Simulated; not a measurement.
## A relaxed cell of BAs$_{2}$ against its rivals

Atoms and cell were relaxed at zero pressure (9.2 % in volume from the start). The relaxed cell:

```
B As
1.0
     4.75224    0.00000    0.00000
     0.00000    5.83065    0.00000
     0.00000    0.00000    3.29678
B As
2 4
Direct
  0.00000 0.00000 0.00000
  0.50000 0.50000 0.50000
  0.21713 0.37034 0.00000
  0.78287 0.62966 0.00000
  0.71713 0.12966 0.50000
  0.28287 0.87034 0.50000
```

Space group Pnnm (No. 58); conventional cell a = 4.752 Å, b = 5.831 Å, c = 3.297 Å, α = 90.00°, β = 90.00°, γ = 90.00°.

Method: PBE, PAW datasets, plane waves to 420 eV, 4×4×8 Γ-centred mesh, fermi-dirac occupations of width 0.039 eV. Spin: none; no U, no spin-orbit coupling.

**Question.** What is its formation energy?

**Answer.** 0.587 eV an atom at 0 K against the elements' lowest computed crystals and the free molecules of gases, with no empirical correction.

**Question.** Is it stable against splitting into other phases?

**Answer.** Among the phases that we computed and relaxed alike, the lowest mixture with other formulas is 61 % As + 39 % B₆As (shares of atoms). The cell lies 655 meV an atom above it, so it would gain by splitting into them.

The start was: a known structure type with other elements put in, at an estimated volume. An invented cell need not be a known compound.

Caveats: differences under 20 meV an atom lie within the error of meshes and cutoff; the relaxation keeps the start's symmetry, so a distorted cell may lie lower; the k mesh is coarse if the cell is a metal.

Run time: the run behind this (6 atoms in its input) needed 2.9 min of wall time on 2 threads of Arm Neoverse N1, with a peak memory of 0.5 GiB. The command was `dft run input.yaml --threads 2 --pin off --max-ram 3584MiB --backend cpu --events-out ev --progress --plain --runs-dir out`. The host was shared with other jobs. The program was a development build.
